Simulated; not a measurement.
This guess for Si3GeC4 is about to be relaxed.

Space group P-4m2 (No. 115). a = 3.450 Å, b = 3.450 Å, c = 9.758 Å, α = 90.00°, β = 90.00°, γ = 90.00°
```tsv
atom	site	symmetry	x	y	z
Si	2e	2mm.	0.0000	0.0000	0.7500
Si	1c	-4m2	0.5000	0.5000	0.5000
Ge	1b	-4m2	0.5000	0.5000	0.0000
C	2g	2mm.	0.5000	0.0000	0.1250
C	2g	2mm.	0.0000	0.5000	0.3750
```

All numbers below come from DFT PBE, scalar-relativistic, plane waves, PAW. Cutoff 420 eV, Gaussian smearing, Γ-centred meshes. Cell and atoms relax first on a coarse mesh and then on a converged one. In between, the cell is made exact in the group found at 0.06 Å. The steps can't lower the symmetry of their start. No spin polarisation.

A guess keeps its type if space group and coordination stay and the shape of the cell changes little (axis ratios within about 15 %, angles within 6°); the volume may change.

Question: Does this structure survive the relaxation?

Answer: It keeps its type. The symmetry stays P-4m2 (No. 115). The volume per atom shrinks by 24.8 %, from 14.5 to 10.9 Å³. The shortest distance goes from 2.11 Å (Ge–C and Si–C) to 1.90 Å (Si–C). The ratio c/a of the conventional cell changes by a factor of 1.00. Counting neighbours within 15 % of an atom's shortest distance, the start has C 4, Ge 4, Si 4 and the end C 4, Ge 4, Si 4.

The last run used a 10×10×4 mesh (in the run's order of axes) for its 8-atom cell and Gaussian smearing of 0.02 eV. Symmetry constrained the relaxation, so the result can be a saddle point.

Wall times with 8 atoms in the input, where recorded: PBE single point, 5.8 s; PBE cell relaxation (2 runs), 39 to 59 s each. They ran on one thread of Arm Neoverse V1. Launch command: `dft run input.yaml --threads 1 --pin off --max-ram 2560MiB --backend cpu --events-out ev --progress --plain --runs-dir out`. Each time covers all that its run computed. The hosts were shared, and the program was a development build.
